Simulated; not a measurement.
Computed properties of HfSi2As4 (MoSi2N4-type monolayer)

All numbers come from an electronic-structure code. These are computed values for a non-magnetic cell that may be hypothetical; none is a measurement.

A free-standing MoSi2N4-type monolayer of HfSi2As4, relaxed with r2SCAN. In-plane lattice: a = 3.764 Å, b = 3.764 Å, γ = 120.0°; thickness between the outer nuclei 9.75 Å. Hf has 6 As at 2.66 Å; As has 1 Si at 2.31 Å and 3 Hf at 2.66 Å; Si has 4 As at 2.31–2.40 Å; As has 3 Si at 2.40 Å.

```
Hf As Si
1.0
     3.76448    0.00000    0.00000
    -1.88224    3.26014    0.00000
     0.00000    0.00000   43.57377
Hf As Si
1 4 2
Cartesian
  0.0000 0.0000 13.0000
  0.0000 2.1734 14.5410
  1.8822 1.0867 11.4590
  1.8822 1.0867 17.8761
  0.0000 2.1734 8.1239
  0.0000 2.1734 16.8485
  1.8822 1.0867 9.1515
```
The sheet repeats along a and b alone.

Relaxed lattice by functional, symmetry kept:
```json
{"functional": "PBE", "k mesh": "12×12×1", "a (Å)": "3.777", "thickness (Å)": "9.89"}
{"functional": "r2SCAN", "k mesh": "12×12×1", "a (Å)": "3.764", "thickness (Å)": "9.75"}
```

Gaps on the r2SCAN cell, each the least over its mesh and the special points:
```
  level   k mesh             gap (eV)  kind  edges  least direct gap (eV)
    PBE  12×12×1  none (overlap 1.08)     –      –                      –
PBE+SOC  12×12×1  none (overlap 0.93)     –      –                      –
 r2SCAN  12×12×1  none (overlap 0.88)     –      –                      –
```
All runs use a smearing of 0.02 eV.
Wave cutoffs: 420 eV, 500 eV (r2SCAN).

r2SCAN gives no gap: the lowest nominally empty band dips 0.88 eV below the top of the last filled one (its bottom at M, the top at Γ), so the cell is a metal or semimetal at this level. PBE+SOC gives no gap: the lowest nominally empty band dips 0.93 eV below the top of the last filled one (its bottom at M, the top at Γ), so the cell is a metal or semimetal at this level.

No level opens a gap, but no hybrid is among them, and semilocal functionals can close a real gap.

Only the levels marked +SOC include spin-orbit coupling.

For some runs the program warns that the potential is rough where the density is thin, which bears on empty states near the vacuum.

Cost: 5 timed runs behind this (inputs of 7 atoms) took 17 s to 2.3 min of wall time each (median 63 s), on 4 threads of Arm Neoverse V2. Of these: PBE band structure, 17 s; r2SCAN single point, 25 s; PBE relaxation, 63 s; r2SCAN relaxation, 83 s. Launch command: `dft run input.yaml --threads 4 --pin off --max-ram 5529MiB --backend cpu --events-out ev --progress --plain --runs-dir out`. This isn't a like-for-like benchmark. The hosts were shared, and the program was a development build.
